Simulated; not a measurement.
This guess for SiGe₆ is about to be relaxed.

Space group R-3:H (No. 148). a = 10.510 Å, b = 10.510 Å, c = 9.730 Å, α = 90.00°, β = 90.00°, γ = 120.00°
| atom | site | symmetry | x | y | z |
| --- | --- | --- | --- | --- | --- |
| Si | 6c | 3. | 0.0000 | 0.0000 | 0.1250 |
| Ge | 18f | 1 | 0.0476 | 0.2381 | 0.5417 |
| Ge | 18f | 1 | 0.0476 | 0.2381 | 0.7917 |

The calculation used an electronic-structure code, DFT PBE, scalar-relativistic, plane waves, PAW. Cutoff 420 eV, Gaussian smearing, Γ-centred meshes. Cell and atoms relax first on a coarse mesh, the cell is then made exact in the group found at 0.06 to 0.08 Å, and last on a converged mesh; the steps can't lower the symmetry of their start. No spin polarisation.

A guess keeps its type if space group and coordination stay and the shape of the cell changes little (axis ratios within about 15 %, angles within 6°); the volume may change.

Question: Does it keep its structure type, or change into something else?

Answer: It keeps its type. The symmetry stays R-3 (No. 148). The volume per atom grows by 5.2 %, from 22.2 to 23.3 Å³. The shortest distance goes from 2.43 Å (Si–Ge, Ge–Ge and Si–Si) to 2.38 Å (Si–Si). The ratio c/a of the conventional cell changes by a factor of 1.00. Counting neighbours within 15 % of an atom's shortest distance, the start has Ge 4, Si 4 and the end Ge 4, Si 4.

Energies over the elements count from the elements' standard structures at the same level, with no fitted energy shifts.

Question: At what energy does it end?

Answer: +0.005 eV/atom. The formation energy is too near zero to say whether this cell lies below the elements.

The last run used a 6×6×6 mesh for its 14-atom cell and Gaussian smearing of 0.01 eV. A later test with randomly moved atoms came back to the same energy, though modes that don't fit the test's cell weren't probed.

Timing: of two of the runs behind this (PBE cell relaxation; inputs of 14 atoms), the shorter took 51 s of wall time and the longer 6.9 min, on one thread of Arm Neoverse V2. Launch command: `dft run input.yaml --threads 1 --pin off --max-ram 2560MiB --backend cpu --events-out ev --progress --plain --runs-dir out`. The hosts were shared, and the program was a development build.
